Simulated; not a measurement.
Structure: PbBrI (Janus 1T monolayer), at its r2SCAN minimum. The sheet's in-plane cell has a = 4.538 Å, b = 4.538 Å (γ = 120.0°), and its outermost atoms lie 3.51 Å apart along the normal. Pb is surrounded by 3 Br at 3.07 Å and 3 I at 3.25 Å; Br is surrounded by 3 Pb at 3.07 Å; I is surrounded by 3 Pb at 3.25 Å.

```yaml
crystal:
  lattice:
    - [4.53751, 0.00000, 0.00000]
    - [-2.26876, 3.92960, 0.00000]
    - [0.00000, 0.00000, 30.49695]
  atoms:
    - { symbol: Pb, position: [0.00000, 0.00000, 0.29869] }
    - { symbol: Br, position: [0.33333, 0.66667, 0.35090] }
    - { symbol: I, position: [0.66667, 0.33333, 0.23575] }
```
Periodic in the plane only; c spans the vacuum.

The questions ask for values computed with a plane-wave code on this geometry. Note: simulated data, non-magnetic, for a generated structure that need not be the stable one.

(1) Is there a gap with LDA, and of what kind?

(2) Estimate the gap with PBE+SOC on 6×6×1.

(3) What does r2SCAN give for the gap (6×6×1 mesh)?

(4) Estimate the gap with r2SCANh on 6×6×1.

(5) What does HSE06 give for the gap (6×6×1 mesh)?

(6) Order these levels by the gap that they give, smallest first.
A. PBE0
B. HSE06
C. r2SCANh
D. LDA
E. r2SCAN0
F. PBE
G. r2SCAN

(7) Roughly how does the cost of the PBE0 run (6×6×1) compare with r2SCAN's (6×6×1)?

Results:

(1) With LDA the valence top lies at K–Γ (0.58 of the way from K) and the conduction bottom at Γ, 2.52 eV higher; the smallest vertical gap, at Γ, is 2.84 eV.

(2) With PBE+SOC the valence top lies at K–Γ (0.58 of the way from K) and the conduction bottom at Γ, 1.99 eV higher; the smallest vertical gap, at Γ–M (0.10 of the way from Γ), is 2.15 eV. Spin-orbit coupling itself accounts for -0.714 eV. The gap differs by -0.53 eV from LDA's.

(3) With r2SCAN the valence top lies at K–Γ (0.58 of the way from K) and the conduction bottom at Γ, 3.12 eV higher; the smallest vertical gap, at Γ–M (0.10 of the way from Γ), is 3.45 eV. The gap differs by +0.60 eV from LDA's.

(4) r2SCANh gives an indirect gap of 3.64 eV, from K–Γ (0.58 of the way from K) to Γ; the least direct gap is 3.98 eV at Γ–M (0.10 of the way from Γ). The gap differs by +1.12 eV from LDA's.

(5) HSE06 gives an indirect gap of 3.50 eV, from K–Γ (0.58 of the way from K) to Γ; the least direct gap is 3.84 eV at Γ–M (0.10 of the way from Γ). The gap differs by +0.98 eV from LDA's.

(6) D (2.52 eV), F (2.71 eV), G (3.12 eV), B (3.50 eV), C (3.64 eV), A (4.17 eV), E (4.43 eV).

(7) About 40 times as much (23 core-minutes against 40 core-seconds, on 4 threads of Arm Neoverse V2 (shared host)).

Only the levels marked +SOC include spin-orbit coupling.

Where an edge lies off the special points, it is a point of the mesh or the k point where a search put PBE's edge or least direct gap, reused for the other functionals, whose own edges may lie a little apart.
